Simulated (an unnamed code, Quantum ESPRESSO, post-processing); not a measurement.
# vacuum gap of 5.0 Å between two Co(111) faces: ballistic transmission, part 2 of 4

Aim: the zero-bias transmission with pwcond for this junction: vacuum gap of 5.0 Å between two Co(111) faces.

Quantum ESPRESSO 7.5; plane-wave DFT, PBEsol, GBRV ultrasoft pseudopotentials; cross-check by the unnamed code with PAW datasets.

So far. Step 2 (Ground state): The run needed 19 iterations to bring the estimated error under 1e-07 Ry; the largest force on any atom, held or free, is 0.64 eV/Å. The cell keeps a moment of 20.0 μB.

**3. The open system, spin up**

Level of this step: transmission by pwcond, lead and junction from one cell; plane-wave DFT, PBEsol, GBRV ultrasoft pseudopotentials (Quantum ESPRESSO).

prefixt takes both regions from one run: the lead from 0 to bdl, the scattering region from bdl to bds (units of alat). ikind = 1 puts the same lead on both sides. The program's T_tot counts both spins in a run without spin; the tables below give T per spin.

The input, cond_up.in:

```
&inputcond
  outdir = './out'
  prefixt = 'scf'
  tran_file = 'cond_up.dat'
  bdl = 2.4494897417
  bds = 10.9902884719
  ikind = 1
  ewind = 4.0
  epsproj = 1e-05
  nz1 = 7
  iofspin = 1
  energy0 = 0.4
  denergy = -0.4
/
10
  0.00000000 0.00000000 0.01562500
  0.00000000 0.12500000 0.09375000
  0.00000000 0.25000000 0.09375000
  0.00000000 0.37500000 0.09375000
  0.00000000 0.50000000 0.04687500
  0.12500000 0.25000000 0.09375000
  0.12500000 0.37500000 0.18750000
  0.12500000 0.50000000 0.18750000
  0.25000000 0.50000000 0.09375000
  0.25000000 0.62500000 0.09375000
3
```

Started as:

```console
> OMP_NUM_THREADS=1 mpirun -n 4 pwcond.x -in cond_up.in > cond_up.out
```

The log of the run:

```text
[banner, memory and clock lines left out]
Program PWCOND v.7.5 starts

          URL

     ./out/scf.save/

     IMPORTANT: XC functional enforced from input :
     Exchange-correlation= PBESOL
                           (   1   4  10   8   0   0   0)
     Any further DFT definition will be discarded
     Please, verify this is what you really want

     Check: negative core charge=   -0.000058
     Reading collected, re-writing distributed wavefunctions

===== INPUT FILE containing all the regions =====

     GEOMETRY:

     lattice parameter (alat)  =       4.7036  a.u.
     the volume                =     990.4198 (a.u.)^3
     the cross section         =      19.1595 (a.u.)^2
     l of the unit cell        =      10.9903 (alat)
     number of atoms/cell      =           12
     number of atomic types    =            1

     crystal axes: (cart. coord. in units of alat)
               a(1) = (  1.0000  0.0000  0.0000 )
               a(2) = (  0.5000  0.8660  0.0000 )
               a(3) = (  0.0000  0.0000 10.9903 )

   Cartesian axes

     site n.     atom                  positions (alat units)
          1        Co     tau(  1)=(  0.0000  0.0000 10.9903  )
          2        Co     tau(  2)=(  0.5000  0.2887  0.8165  )
          3        Co     tau(  3)=(  1.0000  0.5774  1.6330  )
          4        Co     tau(  4)=(  0.0000  0.0000  2.4495  )
          5        Co     tau(  5)=(  0.5000  0.2887  3.2660  )
          6        Co     tau(  6)=(  1.0000  0.5774  4.0825  )
          7        Co     tau(  7)=(  0.0000  0.0000  6.0913  )
          8        Co     tau(  8)=(  0.5000  0.2887  6.9078  )
          9        Co     tau(  9)=(  1.0000  0.5774  7.7243  )
         10        Co     tau( 10)=(  0.0000  0.0000  8.5408  )
         11        Co     tau( 11)=(  0.5000  0.2887  9.3573  )
         12        Co     tau( 12)=(  1.0000  0.5774 10.1738  )

     nr1s                      =           20
     nr2s                      =           20
     nr3s                      =          216
     nr1sx                     =           20
     nr2sx                     =           20
     nr3sx                     =          216
     nr1                       =           24
     nr2                       =           24
     nr3                       =          240
     nr1x                      =           24
     nr2x                      =           24
     nr3x                      =          240

 _______________________________
  Radii of nonlocal spheres:

     type       ibeta     ang. mom.          radius (alat units)
       Co         1         0                    0.3334
       Co         2         0                    0.3334
       Co         3         1                    0.3334
       Co         4         1                    0.3334
       Co         5         2                    0.3334
       Co         6         2                    0.3334
----- General information -----

--- T calc. with identical leads (ikind=1) ---

         LSDA calculations, spin index =     1

     nrx                       =           20
     nry                       =           20
     nz1                       =            7

     energy0               =         4.0E-01
     denergy               =        -4.0E-01
     nenergy               =          3
     ecut2d                =         4.0E+01
     ewind                 =         4.0E+00
     epsproj               =         1.0E-05

     number of k_|| points=   10
                       cryst. coord.
        k(    1) = (   0.0000000   0.0000000), wk =   0.0156250
        k(    2) = (   0.0000000   0.1250000), wk =   0.0937500
        k(    3) = (   0.0000000   0.2500000), wk =   0.0937500
        k(    4) = (   0.0000000   0.3750000), wk =   0.0937500
        k(    5) = (   0.0000000   0.5000000), wk =   0.0468750
        k(    6) = (   0.1250000   0.2500000), wk =   0.0937500
        k(    7) = (   0.1250000   0.3750000), wk =   0.1875000
        k(    8) = (   0.1250000   0.5000000), wk =   0.1875000
        k(    9) = (   0.2500000   0.5000000), wk =   0.0937500
        k(   10) = (   0.2500000   0.6250000), wk =   0.0937500
----- Information about left/right lead -----

     nocros                   =           18
     noins                    =           36
     norb                     =           72
     norbf                    =          180
     nrz                      =           48

      iorb      type   ibeta   ang. mom.   m       position (alat)
        1        1       1        0        1   taunew(   1)=(  0.0000  0.0000  0.0000)
        2        1       2        0        1   taunew(   2)=(  0.0000  0.0000  0.0000)
        3        1       3        1        1   taunew(   3)=(  0.0000  0.0000  0.0000)
        4        1       3        1        2   taunew(   4)=(  0.0000  0.0000  0.0000)
        5        1       3        1        3   taunew(   5)=(  0.0000  0.0000  0.0000)
        6        1       4        1        1   taunew(   6)=(  0.0000  0.0000  0.0000)
        7        1       4        1        2   taunew(   7)=(  0.0000  0.0000  0.0000)
        8        1       4        1        3   taunew(   8)=(  0.0000  0.0000  0.0000)
        9        1       5        2        1   taunew(   9)=(  0.0000  0.0000  0.0000)
       10        1       5        2        2   taunew(  10)=(  0.0000  0.0000  0.0000)
       11        1       5        2        3   taunew(  11)=(  0.0000  0.0000  0.0000)
       12        1       5        2        4   taunew(  12)=(  0.0000  0.0000  0.0000)
       13        1       5        2        5   taunew(  13)=(  0.0000  0.0000  0.0000)
       14        1       6        2        1   taunew(  14)=(  0.0000  0.0000  0.0000)
       15        1       6        2        2   taunew(  15)=(  0.0000  0.0000  0.0000)
       16        1       6        2        3   taunew(  16)=(  0.0000  0.0000  0.0000)
       17        1       6        2        4   taunew(  17)=(  0.0000  0.0000  0.0000)
       18        1       6        2        5   taunew(  18)=(  0.0000  0.0000  0.0000)
       19        1       1        0        1   taunew(  19)=(  0.5000  0.2887  0.8165)
       20        1       2        0        1   taunew(  20)=(  0.5000  0.2887  0.8165)
       21        1       3        1        1   taunew(  21)=(  0.5000  0.2887  0.8165)
       22        1       3        1        2   taunew(  22)=(  0.5000  0.2887  0.8165)
       23        1       3        1        3   taunew(  23)=(  0.5000  0.2887  0.8165)
       24        1       4        1        1   taunew(  24)=(  0.5000  0.2887  0.8165)
       25        1       4        1        2   taunew(  25)=(  0.5000  0.2887  0.8165)
       26        1       4        1        3   taunew(  26)=(  0.5000  0.2887  0.8165)
[...]
116        1       4        1        3   taunew( 116)=(  0.0000  0.0000  6.0913)
      117        1       5        2        1   taunew( 117)=(  0.0000  0.0000  6.0913)
      118        1       5        2        2   taunew( 118)=(  0.0000  0.0000  6.0913)
      119        1       5        2        3   taunew( 119)=(  0.0000  0.0000  6.0913)
      120        1       5        2        4   taunew( 120)=(  0.0000  0.0000  6.0913)
      121        1       5        2        5   taunew( 121)=(  0.0000  0.0000  6.0913)
      122        1       6        2        1   taunew( 122)=(  0.0000  0.0000  6.0913)
      123        1       6        2        2   taunew( 123)=(  0.0000  0.0000  6.0913)
      124        1       6        2        3   taunew( 124)=(  0.0000  0.0000  6.0913)
      125        1       6        2        4   taunew( 125)=(  0.0000  0.0000  6.0913)
      126        1       6        2        5   taunew( 126)=(  0.0000  0.0000  6.0913)
      127        1       1        0        1   taunew( 127)=(  0.5000  0.2887  6.9078)
      128        1       2        0        1   taunew( 128)=(  0.5000  0.2887  6.9078)
      129        1       3        1        1   taunew( 129)=(  0.5000  0.2887  6.9078)
      130        1       3        1        2   taunew( 130)=(  0.5000  0.2887  6.9078)
      131        1       3        1        3   taunew( 131)=(  0.5000  0.2887  6.9078)
      132        1       4        1        1   taunew( 132)=(  0.5000  0.2887  6.9078)
      133        1       4        1        2   taunew( 133)=(  0.5000  0.2887  6.9078)
      134        1       4        1        3   taunew( 134)=(  0.5000  0.2887  6.9078)
      135        1       5        2        1   taunew( 135)=(  0.5000  0.2887  6.9078)
      136        1       5        2        2   taunew( 136)=(  0.5000  0.2887  6.9078)
      137        1       5        2        3   taunew( 137)=(  0.5000  0.2887  6.9078)
      138        1       5        2        4   taunew( 138)=(  0.5000  0.2887  6.9078)
      139        1       5        2        5   taunew( 139)=(  0.5000  0.2887  6.9078)
      140        1       6        2        1   taunew( 140)=(  0.5000  0.2887  6.9078)
      141        1       6        2        2   taunew( 141)=(  0.5000  0.2887  6.9078)
      142        1       6        2        3   taunew( 142)=(  0.5000  0.2887  6.9078)
      143        1       6        2        4   taunew( 143)=(  0.5000  0.2887  6.9078)
      144        1       6        2        5   taunew( 144)=(  0.5000  0.2887  6.9078)
      145        1       1        0        1   taunew( 145)=(  1.0000  0.5774  7.7243)
      146        1       2        0        1   taunew( 146)=(  1.0000  0.5774  7.7243)
      147        1       3        1        1   taunew( 147)=(  1.0000  0.5774  7.7243)
      148        1       3        1        2   taunew( 148)=(  1.0000  0.5774  7.7243)
      149        1       3        1        3   taunew( 149)=(  1.0000  0.5774  7.7243)
      150        1       4        1        1   taunew( 150)=(  1.0000  0.5774  7.7243)
      151        1       4        1        2   taunew( 151)=(  1.0000  0.5774  7.7243)
      152        1       4        1        3   taunew( 152)=(  1.0000  0.5774  7.7243)
      153        1       5        2        1   taunew( 153)=(  1.0000  0.5774  7.7243)
      154        1       5        2        2   taunew( 154)=(  1.0000  0.5774  7.7243)
      155        1       5        2        3   taunew( 155)=(  1.0000  0.5774  7.7243)
      156        1       5        2        4   taunew( 156)=(  1.0000  0.5774  7.7243)
      157        1       5        2        5   taunew( 157)=(  1.0000  0.5774  7.7243)
      158        1       6        2        1   taunew( 158)=(  1.0000  0.5774  7.7243)
      159        1       6        2        2   taunew( 159)=(  1.0000  0.5774  7.7243)
      160        1       6        2        3   taunew( 160)=(  1.0000  0.5774  7.7243)
      161        1       6        2        4   taunew( 161)=(  1.0000  0.5774  7.7243)
      162        1       6        2        5   taunew( 162)=(  1.0000  0.5774  7.7243)
      163        1       1        0        1   taunew( 163)=(  0.0000  0.0000  8.5408)
      164        1       2        0        1   taunew( 164)=(  0.0000  0.0000  8.5408)
      165        1       3        1        1   taunew( 165)=(  0.0000  0.0000  8.5408)
      166        1       3        1        2   taunew( 166)=(  0.0000  0.0000  8.5408)
      167        1       3        1        3   taunew( 167)=(  0.0000  0.0000  8.5408)
      168        1       4        1        1   taunew( 168)=(  0.0000  0.0000  8.5408)
      169        1       4        1        2   taunew( 169)=(  0.0000  0.0000  8.5408)
      170        1       4        1        3   taunew( 170)=(  0.0000  0.0000  8.5408)
      171        1       5        2        1   taunew( 171)=(  0.0000  0.0000  8.5408)
      172        1       5        2        2   taunew( 172)=(  0.0000  0.0000  8.5408)
      173        1       5        2        3   taunew( 173)=(  0.0000  0.0000  8.5408)
      174        1       5        2        4   taunew( 174)=(  0.0000  0.0000  8.5408)
      175        1       5        2        5   taunew( 175)=(  0.0000  0.0000  8.5408)
      176        1       6        2        1   taunew( 176)=(  0.0000  0.0000  8.5408)
      177        1       6        2        2   taunew( 177)=(  0.0000  0.0000  8.5408)
      178        1       6        2        3   taunew( 178)=(  0.0000  0.0000  8.5408)
      179        1       6        2        4   taunew( 179)=(  0.0000  0.0000  8.5408)
      180        1       6        2        5   taunew( 180)=(  0.0000  0.0000  8.5408)
 ngper, shell number =           61           9
 ngper, n2d =           61          56
---  E-Ef =    0.4000000  k =    0.0000000   0.0000000
---  ie =          1  ik =          1
 Nchannels of the left tip =            0
 Right moving states:
   k1(2pi/a)   k2(2pi/a)   E-Ef (eV)
 Left moving states:
   k1(2pi/a)   k2(2pi/a)   E-Ef (eV)

 to transmit
          E-Ef(ev), T =    0.4000000   0.0000000
---  E-Ef =    0.0000000  k =    0.0000000   0.0000000
---  ie =          2  ik =          1
 Nchannels of the left tip =            0
 Right moving states:
   k1(2pi/a)   k2(2pi/a)   E-Ef (eV)
 Left moving states:
   k1(2pi/a)   k2(2pi/a)   E-Ef (eV)

 to transmit
          E-Ef(ev), T =    0.0000000   0.0000000
---  E-Ef =   -0.4000000  k =    0.0000000   0.0000000
---  ie =          3  ik =          1
 Nchannels of the left tip =            0
 Right moving states:
   k1(2pi/a)   k2(2pi/a)   E-Ef (eV)
 Left moving states:
   k1(2pi/a)   k2(2pi/a)   E-Ef (eV)

 to transmit
          E-Ef(ev), T =   -0.4000000   0.0000000
 ngper, shell number =           60          33
 ngper, n2d =           60          59
[... further energies and points left out ...]
---  E-Ef =    0.4000000  k =    0.2500000   0.6250000
---  ie =          1  ik =         10
 Nchannels of the left tip =            0
 Right moving states:
   k1(2pi/a)   k2(2pi/a)   E-Ef (eV)
 Left moving states:
   k1(2pi/a)   k2(2pi/a)   E-Ef (eV)

 to transmit
          E-Ef(ev), T =    0.4000000   0.0000000
---  E-Ef =    0.0000000  k =    0.2500000   0.6250000
---  ie =          2  ik =         10
 Nchannels of the left tip =            0
 Right moving states:
   k1(2pi/a)   k2(2pi/a)   E-Ef (eV)
 Left moving states:
   k1(2pi/a)   k2(2pi/a)   E-Ef (eV)

 to transmit
          E-Ef(ev), T =    0.0000000   0.0000000
---  E-Ef =   -0.4000000  k =    0.2500000   0.6250000
---  ie =          3  ik =         10
 Nchannels of the left tip =            0
 Right moving states:
   k1(2pi/a)   k2(2pi/a)   E-Ef (eV)
 Left moving states:
   k1(2pi/a)   k2(2pi/a)   E-Ef (eV)

 to transmit
          E-Ef(ev), T =   -0.4000000   0.0000000
   T_tot     0.40000      0.55848E-01
   T_tot     0.00000      0.37603E-01
   T_tot    -0.40000      0.27280E-01

Note: The following floating-point exceptions are signalling: IEEE_UNDERFLOW_FLAG
Note: The following floating-point exceptions are signalling: IEEE_UNDERFLOW_FLAG
Note: The following floating-point exceptions are signalling: IEEE_UNDERFLOW_FLAG
Note: The following floating-point exceptions are signalling: IEEE_UNDERFLOW_FLAG
```

Hardware: 4 MPI ranks of Arm Neoverse V1, shared host.

This step gave:

* lead channels, spin up: 0.6094
* transmission at the Fermi level, spin up: 0.03760

Per spin; mean over the k mesh across the current. The open channels, zone mean, up stays at 0.609 for energy from -0.4 to 0.4 eV.

Per spin; mean over the k mesh across the current. The transmission, zone mean, up by energy, zero at the Fermi level:

```csv
energy (eV),"transmission, zone mean, up"
-0.400,0.0273
0.000,0.0376
0.400,0.0558
```

At 0.000 eV; k in fractions of b1, b2. Transmission by k point:

| k1 | k2 | weight | t_up | channels |
| --- | --- | --- | --- | --- |
| 0 | 0 | 0.01562 | 0 | 0 |
| 0 | 0.125 | 0.09375 | 0.2437 | 1 |
| 0 | 0.25 | 0.09375 | 0.04548 | 1 |
| 0 | 0.375 | 0.09375 | 0.009197 | 1 |
| 0 | 0.5 | 0.04688 | 6.19e-4 | 1 |
| 0.125 | 0.25 | 0.09375 | 0.06682 | 1 |
| 0.125 | 0.375 | 0.1875 | 0.01779 | 1 |
| 0.125 | 0.5 | 0.1875 | 0 | 0 |
| 0.25 | 0.5 | 0.09375 | 0 | 0 |
| 0.25 | 0.625 | 0.09375 | 0 | 0 |

At no point does T exceed the number of channels.

**4. Transmission with pwcond.x, spin down**

cond_dn.in, as its differences from the input of step 3:

```diff
@@ -3,3 +3,3 @@
   prefixt = 'scf'
-  tran_file = 'cond_up.dat'
+  tran_file = 'cond_dn.dat'
   bdl = 2.4494897417
@@ -10,3 +10,3 @@
   nz1 = 7
-  iofspin = 1
+  iofspin = 2
   energy0 = 0.4
```

Started as:

```console
> OMP_NUM_THREADS=1 mpirun -n 4 pwcond.x -in cond_dn.in > cond_dn.out
```

The log of the run:

```text
[banner, memory and clock lines left out]
Program PWCOND v.7.5 starts
[citation notice left out]

[...]
./out/scf.save/

     IMPORTANT: XC functional enforced from input :
     Exchange-correlation= PBESOL
                           (   1   4  10   8   0   0   0)
     Any further DFT definition will be discarded
     Please, verify this is what you really want

     Check: negative core charge=   -0.000058
     Reading collected, re-writing distributed wavefunctions

===== INPUT FILE containing all the regions =====

     GEOMETRY:

[...]
---  E-Ef =   -0.4000000  k =    0.2500000   0.6250000
---  ie =          3  ik =         10
 Nchannels of the left tip =            1
 Right moving states:
   k1(2pi/a)   k2(2pi/a)   E-Ef (eV)
  -0.3560180   0.0000036  -0.4000000
 Left moving states:
   k1(2pi/a)   k2(2pi/a)   E-Ef (eV)
   0.3560155   0.0000036  -0.4000000

 to transmit
 Band j to band i transmissions and reflections:
    j         i     |T_ij|^2    |R_ij|^2

    1 -->     1     0.00000     1.00000
   Total T_j, R_j =    0.00000  1.00000

          E-Ef(ev), T =   -0.4000000   0.0000005
   T_tot     0.40000      0.42275E-01
   T_tot     0.00000      0.43466E-01
   T_tot    -0.40000      0.33500E-01

[...]
```

Hardware: 4 MPI ranks.

Numbers from this step:

| Quantity | Value |
| --- | --- |
| lead channels, spin down | 1.688 |
| transmission at the Fermi level, spin down | 0.04347 |

Per spin; mean over the k mesh across the current. The open channels, zone mean, down by energy, zero at the Fermi level:

```
energy (eV)  open channels, zone mean, down
     -0.400                            1.22
      0.000                            1.69
      0.400                            1.44
```

Per spin; mean over the k mesh across the current. The transmission, zone mean, down by energy, zero at the Fermi level:

```
energy (eV)  transmission, zone mean, down
     -0.400                         0.0335
      0.000                         0.0435
      0.400                         0.0423
```

At 0.000 eV; k in fractions of b1, b2. Transmission by k point:

```csv
k1,k2,weight,t_dn,channels
0,0,0.01562,0,0
0,0.125,0.09375,0.08048,2
0,0.25,0.09375,0.2254,2
0,0.375,0.09375,0.006931,2
0,0.5,0.04688,1.86e-4,2
0.125,0.25,0.09375,0.04776,3
0.125,0.375,0.1875,0.05112,2
0.125,0.5,0.1875,2.60e-6,1
0.25,0.5,0.09375,5.47e-4,1
0.25,0.625,0.09375,2.08e-4,1
```

**5. Both spins together**

This step gave:

| Property | Result |
| --- | --- |
| conductance | 0.04053 G₀ |
| spin polarisation | -0.07232 |

Per spin; mean over the k mesh across the current. The transmission, zone mean by energy, zero at the Fermi level:

| energy (eV) | up | down |
| --- | --- | --- |
| -0.400 | 0.0273 | 0.0335 |
| 0.000 | 0.0376 | 0.0435 |
| 0.400 | 0.0558 | 0.0423 |

(Continued in part 3 of 4.)

[Logs are printed without paths, hosts, clocks, repeated set-up lines and the standing remarks that a program may print on its own settings, such as how far it seeks lower states.]

[Hosts, paths, dates, database ids (printed as entryN), source tags and the programs' standing remarks are cut or masked in the printed files.]

[Maps of the electrostatic potential energy from the unnamed code leave out the sawtooth potential of an applied field or a dipole correction, so their vacuum need not be flat; planar profiles and work functions include it.]
